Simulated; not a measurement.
Method: DFT PBE, scalar-relativistic, plane waves, PAW. Plane waves to 420 eV, a 6×6×6 mesh through Γ for the 8-atom cell and 0.02 eV Gaussian smearing; no spin polarisation.

Formation energies are uncorrected and refer to the elements' standard structures at the same level (O₂ as a molecule).

Q: Find a candidate cubic semiconductor made of Mg, O and Zn, with a gap near 1.3 eV, a formation energy near −1.72 eV/atom and a density near 4.81 g/cm³, in a cell of 8 atoms.

A: MgZn3O4, space group P-43m (No. 215). Mg has 4 O at 1.98 Å; Zn has 4 O at 2.00 Å; O is surrounded by 1 Mg at 1.98 Å and 3 Zn at 2.00 Å.

```cif
data_structure
_symmetry_space_group_name_H-M 'P-43m'
_symmetry_Int_Tables_number 215
_cell_length_a 4.6130
_cell_length_b 4.6130
_cell_length_c 4.6130
_cell_angle_alpha 90.000
_cell_angle_beta 90.000
_cell_angle_gamma 90.000
_cell_volume 98.16
loop_
_atom_site_label
_atom_site_type_symbol
_atom_site_symmetry_multiplicity
_atom_site_Wyckoff_symbol
_atom_site_fract_x
_atom_site_fract_y
_atom_site_fract_z
_atom_site_occupancy
Mg1 Mg 1 a 0.00000 0.00000 0.00000 1
Zn1 Zn 3 c 0.50000 0.00000 0.50000 1
O1 O 4 e 0.24832 0.75168 0.75168 1
```

| Property | Result |
| --- | --- |
| Volume per atom | 12.27 Å³ |
| Density | 4.81 g/cm³ |
| Energy over the elements | −1.718 eV/atom |
| Gap on the 6×6×6 mesh of the 8-atom cell | 1.29 eV |

It was reached by relaxing an invented guess, and it needn't be the stable form of this composition. The answer needn't be unique; the calculation gave this one.

Kohn–Sham gaps at this level usually fall short of measured ones. A later test with randomly moved atoms came back to the same energy, though modes that don't fit the test's cell weren't probed.

Wall times with 8 atoms in the input, where recorded: PBE single point, 1.9 s; PBE cell relaxation, 15 s. They ran on one thread of Intel Xeon 6975P-C (Granite Rapids). Launch command: `dft run input.yaml --threads 1 --pin off --max-ram 2560MiB --backend cpu --events-out ev --progress --plain --runs-dir out`. The times give a sense of scale, and aren't a controlled comparison. The hosts were shared, and the program was a development build.
